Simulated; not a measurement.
Calculated ¹¹⁵In nuclear quadrupole resonance for InP3 under strain

Cell: a structure deposited in the COD, relaxed with PBE at fixed cell and then changed (z compressed by 1 %, ions relaxed).

```
CELL_PARAMETERS angstrom
3.72450 2.15034 3.26205
-3.72450 2.15034 3.26205
0.00000 -4.30068 3.26205
ATOMIC_POSITIONS crystal
In 0.27532 0.27532 0.27532
In 0.72468 0.72468 0.72468
P 0.79465 0.24081 0.79465
P 0.79465 0.79465 0.24081
P 0.24081 0.79465 0.79465
P 0.20535 0.75919 0.20535
P 0.75919 0.20535 0.20535
P 0.20535 0.20535 0.75919
```

Sites (sets of like atoms) are named by element and the number of their first atom in this list.

All values are calculated (DFT, PBE, plane waves and PAW, scalar-relativistic, 420 eV cutoff, Γ-centred 9×9×9 k-points, Fermi–Dirac smearing 0.05 eV), not measured.

¹¹⁵In: I = 9/2, Q = 772.0 mb (year-2017 value). Static lattice, zero field.

**Question.** The simulated lines lie at 4.51, 9.02, 13.5, 18.0 MHz. What are |C_Q|, η and |V_zz| at In?

**Answer.** For I = 9/2 and η = 0 the lines are |C_Q|/24 times 1, 2, 3 and 4; η shifts the lowest up most. Here |C_Q| = 108 MHz, η = 0.00 and |V_zz| = 5.80 × 10²¹ V/m². The calculation gives V_zz positive; the lines don't show the sign. The site has 6 P at 2.63–2.87 Å.

An axis of threefold or higher order runs through In, so V_zz lies along it and η is zero.

With no gap above 0.1 eV, as in a metal, the gradients can converge slowly in k. Without spin–orbit coupling (the program notes it for In) the gradients can shift by some per cent, and by up to a factor of two, as the program warns.

The relaxation (3 steps) took 55 s of wall time (55 s of CPU time) and 0.76 GiB at its peak, on 1 thread of Intel Xeon Platinum 8488C (Sapphire Rapids) (x86_64; 16 cores open to the job, memory cap 3.0 GiB, no GPU), a shared host with a load of 0.2 a core.
